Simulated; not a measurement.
Computed with DFT PBE, scalar-relativistic, plane waves, PAW. Several structures of ScGe₄ were relaxed, and the powder pattern of one of them was computed from 10° to 70° in 2θ (λ = 1.5406 Å; lines under 1 % are left out).

Cu Kα1 powder pattern (kinematic, no thermal factors).
```
2θ (°)  relative intensity
 17.38                  10
 24.68                   8
 30.34                 100
 35.18                  92
 39.49                   4
 43.44                   3
 50.60                  64
 53.91                   2
 57.08                   1
 60.15                  43
 63.12                  21
 68.85                   1
```

Problem. Which structure gives it?
A.

```cif
data_structure
_symmetry_space_group_name_H-M 'I4/mcm'
_symmetry_Int_Tables_number 140
_cell_length_a 8.2892
_cell_length_b 8.2892
_cell_length_c 6.4255
_cell_angle_alpha 90.000
_cell_angle_beta 90.000
_cell_angle_gamma 90.000
_cell_volume 441.51
loop_
_atom_site_label
_atom_site_type_symbol
_atom_site_symmetry_multiplicity
_atom_site_Wyckoff_symbol
_atom_site_fract_x
_atom_site_fract_y
_atom_site_fract_z
_atom_site_occupancy
Sc1 Sc 4 c 0.00000 0.00000 0.50000 1
Ge1 Ge 16 l 0.84926 0.34926 0.69394 1
```

B.

```cif
data_structure
_symmetry_space_group_name_H-M 'Pm-3m'
_symmetry_Int_Tables_number 221
_cell_length_a 5.0982
_cell_length_b 5.0982
_cell_length_c 5.0982
_cell_angle_alpha 90.000
_cell_angle_beta 90.000
_cell_angle_gamma 90.000
_cell_volume 132.51
loop_
_atom_site_label
_atom_site_type_symbol
_atom_site_symmetry_multiplicity
_atom_site_Wyckoff_symbol
_atom_site_fract_x
_atom_site_fract_y
_atom_site_fract_z
_atom_site_occupancy
Sc1 Sc 1 b 0.50000 0.50000 0.50000 1
Ge1 Ge 3 c 0.00000 0.50000 0.50000 1
Ge2 Ge 1 a 0.00000 0.00000 0.00000 1
```

C.

```cif
data_structure
_symmetry_space_group_name_H-M 'P4/mmm'
_symmetry_Int_Tables_number 123
_cell_length_a 6.0101
_cell_length_b 6.0101
_cell_length_c 2.9111
_cell_angle_alpha 90.000
_cell_angle_beta 90.000
_cell_angle_gamma 90.000
_cell_volume 105.15
loop_
_atom_site_label
_atom_site_type_symbol
_atom_site_symmetry_multiplicity
_atom_site_Wyckoff_symbol
_atom_site_fract_x
_atom_site_fract_y
_atom_site_fract_z
_atom_site_occupancy
Sc1 Sc 1 b 0.00000 0.00000 0.50000 1
Ge1 Ge 4 j 0.28725 0.71275 0.00000 1
```

Solution. B. Its strongest line, at 2θ = 30.34°, has d = λ/(2 sin θ) = 2.943 Å and is the (1 1 1) reflection of the conventional Pm-3m cell with a = 5.098 Å. The others have their strongest lines at 34.2° (A); 43.2° (C).

The cells needn't be stable.
